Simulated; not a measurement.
Steps from a short run of molecular dynamics on a 2×2×2 supercell (16 atoms) of GaP (CsCl type), relaxed with r2SCAN; forces from PBEsol in a PAW code, 2×2×2 mesh, Fermi-Dirac smearing of 0.039 eV, constant energy and volume (NVE), started at 450 K. Spin polarisation is off, nuclei are classical, and the run is far too short for thermal averages. The structure comes from a prototype and may be hypothetical.

Cell vectors in Å:
```
6.3729 0.0000 0.0000
0.0000 6.3729 0.0000
0.0000 0.0000 6.3729
```

Question: At 18 fs the positions in Å are
```
Ga  -0.006   0.016  -0.033
P    1.566   1.557   1.623
Ga   0.044   0.027   3.157
P    1.511   1.538   4.771
Ga   0.070   3.184   0.003
P    1.648   4.814   1.572
Ga  -0.020   3.234   3.165
P    1.533   4.714   4.793
Ga   3.235   0.009  -0.004
P    4.696   1.532   1.516
Ga   3.245  -0.012   3.224
P    4.752   1.525   4.925
Ga   3.109   3.165  -0.038
P    4.818   4.762   1.635
Ga   3.218   3.210   3.188
P    4.630   4.847   4.844
```
What are the forces, and how far does the free energy (smearing included) lie above that of step 0, with the atoms on their sites?

Answer: 4.3 meV an atom; forces in eV/Å:
```
Ga   0.152  -0.263   0.114
P    0.041   0.037  -0.169
Ga  -0.173  -0.084  -0.012
P    0.394  -0.271   0.071
Ga  -0.352   0.073   0.085
P    0.348   0.302  -0.250
Ga  -0.072  -0.087   0.064
P   -0.174   0.151   0.010
Ga  -0.523  -0.204   0.234
P   -0.045   0.021   0.141
Ga  -0.126   0.103  -0.084
P    0.100   0.383  -0.252
Ga   0.186   0.037   0.105
P    0.249   0.025  -0.198
Ga  -0.024  -0.185  -0.020
P    0.021  -0.038   0.161
```

Question: At 42 fs the positions in Å are
```
Ga  -0.004   0.018  -0.069
P    1.534   1.522   1.635
Ga   0.090   0.057   3.116
P    1.470   1.422   4.770
Ga   0.137   3.185   0.013
P    1.778   4.905   1.506
Ga  -0.051   3.292   3.142
P    1.419   4.647   4.807
Ga   3.259   0.007   0.010
P    4.582   1.460   1.439
Ga   3.314  -0.020   3.268
P    4.737   1.504   5.078
Ga   3.019   3.140  -0.080
P    4.912   4.742   1.662
Ga   3.259   3.230   3.188
P    4.437   4.922   4.950
```
What are the forces, and how far does the free energy (smearing included) lie above that of step 0, with the atoms on their sites?

Answer: 8.9 meV an atom; forces in eV/Å:
```
Ga   0.083  -0.513   0.285
P   -0.097   0.367  -0.233
Ga  -0.394  -0.281  -0.146
P    0.845  -0.302   0.078
Ga  -0.733  -0.032   0.298
P    0.507   0.329  -0.209
Ga   0.060  -0.168   0.097
P   -0.463   0.032  -0.298
Ga  -1.234  -0.257   0.566
P    0.188   0.350   0.301
Ga  -0.270   0.145  -0.248
P    0.362   0.925  -0.259
Ga   0.371   0.050   0.189
P    0.569  -0.001  -0.183
Ga  -0.046  -0.161  -0.108
P    0.252  -0.484  -0.129
```

Question: At 48 fs the positions in Å are
```
Ga  -0.002   0.012  -0.075
P    1.525   1.521   1.632
Ga   0.097   0.061   3.105
P    1.481   1.384   4.772
Ga   0.146   3.185   0.019
P    1.824   4.938   1.483
Ga  -0.058   3.305   3.137
P    1.379   4.632   4.804
Ga   3.252   0.003   0.020
P    4.556   1.450   1.429
Ga   3.328  -0.020   3.276
P    4.741   1.522   5.107
Ga   3.001   3.134  -0.089
P    4.950   4.737   1.663
Ga   3.268   3.233   3.187
P    4.394   4.931   4.975
```
What are the forces, and how far does the free energy (smearing included) lie above that of step 0, with the atoms on their sites?

Answer: 4.8 meV an atom; forces in eV/Å:
```
Ga   0.016  -0.503   0.303
P   -0.200   0.528  -0.242
Ga  -0.413  -0.317  -0.160
P    0.900  -0.297   0.109
Ga  -0.792  -0.116   0.361
P    0.428   0.224  -0.048
Ga   0.158  -0.236   0.126
P   -0.474   0.026  -0.368
Ga  -1.250  -0.122   0.493
P    0.247   0.407   0.246
Ga  -0.314   0.149  -0.242
P    0.446   0.908  -0.152
Ga   0.384   0.058   0.205
P    0.655   0.014  -0.239
Ga  -0.102  -0.135  -0.144
P    0.310  -0.589  -0.247
```

Question: At 54 fs positions (Å), velocities (Å/fs) and forces (eV/Å) are
```
Ga  0.0005  0.0043 -0.0791    0.0004 -0.0015 -0.0006   -0.0207 -0.4627  0.2984
P   1.5131  1.5258  1.6262   -0.0022  0.0015 -0.0012   -0.3455  0.8180 -0.2585
Ga  0.1017  0.0637  3.0923    0.0007  0.0003 -0.0021   -0.4020 -0.3369 -0.1416
P   1.5014  1.3423  4.7749    0.0043 -0.0072  0.0006    0.9481 -0.3749  0.1418
Ga  0.1504  3.1850  0.0265    0.0005 -0.0001  0.0014   -0.8133 -0.2148  0.4398
P   1.8748  4.9729  1.4586    0.0088  0.0059 -0.0039    0.2684  0.0107  0.2250
Ga -0.0651  3.3164  3.1324   -0.0010  0.0018 -0.0007    0.3048 -0.3676  0.1454
P   1.3335  4.6177  4.7978   -0.0079 -0.0024 -0.0014   -0.4331  0.0724 -0.3740
Ga  3.2377 -0.0022  0.0326   -0.0028 -0.0008  0.0022   -1.1389  0.0845  0.2839
P   4.5333  1.4435  1.4209   -0.0036 -0.0006 -0.0011    0.2590  0.4440  0.1524
Ga  3.3406 -0.0192  3.2831    0.0020  0.0002  0.0011   -0.3612  0.1668 -0.1965
P   4.7505  1.5506  5.1347    0.0021  0.0055  0.0045    0.5419  0.8096 -0.0438
Ga  2.9848  3.1291 -0.0963   -0.0026 -0.0009 -0.0011    0.3712  0.0772  0.2281
P   4.9950  4.7328  1.6610    0.0082 -0.0007 -0.0006    0.7339  0.0792 -0.3755
Ga  3.2776  3.2344  3.1851    0.0015  0.0003 -0.0004   -0.2118 -0.1270 -0.1901
P   4.3542  4.9325  4.9985   -0.0063 -0.0003  0.0036    0.2993 -0.6786 -0.3347
```
Where are the atoms one step (3 fs) later, and what forces do they feel?

Answer:
```
Ga  0.0016 -0.0006 -0.0807   -0.0259 -0.4326  0.2858
P   1.5059  1.5315  1.6222   -0.4165  0.9755 -0.2508
Ga  0.1034  0.0645  3.0858   -0.3809 -0.3300 -0.1198
P   1.5157  1.3201  4.7771    0.9648 -0.4246  0.1438
Ga  0.1513  3.1846  0.0311   -0.8101 -0.2576  0.4754
P   1.9016  4.9907  1.4473    0.1485 -0.1590  0.4083
Ga -0.0680  3.3215  3.1305    0.3746 -0.4591  0.1552
P   1.3090  4.6107  4.7930   -0.3997  0.1102 -0.3678
Ga  3.2286 -0.0045  0.0393   -1.0203  0.2222  0.1264
P   4.5230  1.4423  1.4176    0.2523  0.4628  0.1142
Ga  3.3463 -0.0187  3.2862   -0.3773  0.1750 -0.1669
P   4.7575  1.5682  5.1482    0.5830  0.7435 -0.0004
Ga  2.9774  3.1266 -0.0996    0.3495  0.0855  0.2406
P   5.0205  4.7308  1.6587    0.7318  0.1259 -0.4451
Ga  3.2818  3.2351  3.1839   -0.2633 -0.1228 -0.2165
P   4.3355  4.9307  5.0087    0.2894 -0.7149 -0.3826
```
The temperature goes from 469.8 to 507.2 K.

Question: At 90 fs the positions in Å are
```
Ga   0.010  -0.075  -0.085
P    1.326   1.786   1.569
Ga   0.102   0.059   3.013
P    1.832   1.037   4.815
Ga   0.104   3.160   0.112
P    2.150   5.009   1.529
Ga  -0.068   3.310   3.127
P    1.001   4.572   4.699
Ga   3.102   0.028   0.071
P    4.435   1.510   1.412
Ga   3.385   0.001   3.309
P    4.944   1.845   5.295
Ga   2.910   3.106  -0.118
P    5.384   4.761   1.535
Ga   3.303   3.234   3.150
P    4.190   4.802   5.015
```
What are the forces, and how far does the free energy (smearing included) lie above that of step 0, with the atoms on their sites?

Answer: -63.6 meV an atom; forces in eV/Å:
```
Ga  -0.073   0.492  -0.331
P   -0.311  -0.137   0.867
Ga   0.077   0.338   0.214
P   -0.443   1.251  -0.419
Ga  -0.136   0.331  -0.380
P    0.147  -1.346   1.374
Ga  -0.152  -1.357  -0.033
P    0.402   0.470   0.673
Ga   0.741   0.276  -0.274
P   -0.105   0.114   0.417
Ga   0.262  -0.076  -0.419
P    0.174  -0.692  -0.435
Ga  -0.238   0.088   0.020
P   -0.410   0.402  -0.257
Ga  -0.242  -0.086  -0.225
P    0.307  -0.067  -0.793
```

Question: At 102 fs the positions in Å are
```
Ga   0.011  -0.094  -0.093
P    1.224   1.906   1.595
Ga   0.101   0.063   2.992
P    1.952   0.993   4.810
Ga   0.075   3.155   0.138
P    2.228   4.898   1.679
Ga  -0.066   3.260   3.128
P    0.905   4.589   4.693
Ga   3.075   0.062   0.061
P    4.399   1.556   1.438
Ga   3.402   0.009   3.306
P    5.040   1.919   5.325
Ga   2.881   3.102  -0.121
P    5.504   4.803   1.460
Ga   3.301   3.230   3.129
P    4.165   4.735   4.955
```
What are the forces, and how far does the free energy (smearing included) lie above that of step 0, with the atoms on their sites?

Answer: -49.2 meV an atom; forces in eV/Å:
```
Ga   0.081   1.117  -0.759
P    0.464  -1.455   1.382
Ga   0.095   0.462   0.319
P   -1.540   2.120  -0.883
Ga   0.236   1.036  -0.740
P    0.479   0.104  -0.122
Ga  -0.586  -0.952  -0.047
P    0.481   0.532   0.766
Ga   0.954  -1.083   1.430
P   -0.338  -0.044   0.647
Ga   0.707  -0.178  -0.788
P   -0.295  -1.516  -1.257
Ga  -0.185   0.106  -0.046
P   -0.924   0.079   0.698
Ga   0.073  -0.325  -0.127
P    0.297  -0.002  -0.472
```

Cost: the PBEsol dynamics run behind this (16 atoms in its input) took 84 s of wall time on 4 threads of Arm Neoverse V2, with a peak memory of 0.93 GiB. The command was `dft run input.yaml --threads 4 --pin off --max-ram 3686MiB --backend cpu --events-out ev --progress --plain --runs-dir out`. The host was shared, and the program was a development build.
